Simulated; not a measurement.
All numbers below come from an electronic-structure code, DFT PBE, scalar-relativistic, plane waves, PAW. Settings: cutoff 420 eV, Γ-centred meshes spaced at most about 0.3 Å⁻¹, and about 0.25 Å⁻¹ or finer for metals (2π included), Gaussian smearing. No spin polarisation.

Each guess is relaxed in cell and atoms at zero pressure, on a coarse mesh first where it starts far from rest and then on a converged one. The steps can't lower the symmetry of the start, but it can rise. Energies are static (0 K, no zero-point motion).

Two unrelaxed guesses for TiAl₂C₂:

Guess 1.

Space group P-6m2 (No. 187). a = 3.648 Å, b = 3.648 Å, c = 7.134 Å, α = 90.00°, β = 90.00°, γ = 120.00°
```csv
atom,site,symmetry,x,y,z
Ti,1e,-6m2,0.6667,0.3333,0.0000
Al,2g,3m.,0.0000,0.0000,0.7055
C,1f,-6m2,0.6667,0.3333,0.5000
C,1c,-6m2,0.3333,0.6667,0.0000
```

Guess 2.

Space group P-6m2 (No. 187). a = 4.025 Å, b = 4.025 Å, c = 5.540 Å, α = 90.00°, β = 90.00°, γ = 120.00°
| atom | site | symmetry | x | y | z |
| --- | --- | --- | --- | --- | --- |
| Ti | 1e | -6m2 | 0.6667 | 0.3333 | 0.0000 |
| Al | 2g | 3m. | 0.0000 | 0.0000 | 0.2822 |
| C | 1a | -6m2 | 0.0000 | 0.0000 | 0.0000 |
| C | 1d | -6m2 | 0.3333 | 0.6667 | 0.5000 |

Question: Do they relax into the same structure? If not, which is lower?

Answer: No. Guess 2 ends lower, by 120 meV/atom. Guess 1: P-6m2 at 16.4 Å³/atom → P-6m2 at 12.8 Å³/atom; Guess 2: P-6m2 at 15.5 Å³/atom → P-6m2 at 13.0 Å³/atom. Counting C atoms around Al and Ti (those within 1.25 times the shortest such distance or 1.15 times the sum of covalent radii, 1.27 where that leaves under three), the end of guess 1 has Ti 3, Al 3 and the end of guess 2 has Ti 3, Al 4. End of guess 1. Conventional cell: a = 3.349 Å, c = 6.566 Å. Around Ti lie 3 C at 1.93 Å and 6 Al at 2.86 Å; Al has 3 C at 2.26 Å, 1 Al at 2.36 Å, 3 C at 2.86 Å and 3 Ti at 2.86 Å; C on its first site has 6 Al at 2.26 Å; 1 more site not described. End of guess 2. Conventional cell: a = 3.361 Å, c = 6.658 Å. Ti is surrounded by 3 C at 1.94 Å and 6 Al at 2.90 Å; Al has 4 C at 2.15–2.27 Å, 1 Al at 2.35 Å and 3 Ti at 2.90 Å; C on its first site has 3 Ti at 1.94 Å and 2 Al at 2.15 Å; 1 more site not described.

Ends held by symmetry can be saddle points. Neither end is the lowest form computed: that has space group P2_1/m (No. 11) and lies 0.51 eV/atom below the better end. Even the lowest of the cells shown lies +0.36 eV/atom against the elements. Some candidate types were left out of the draw beforehand, so a known form may be missing.
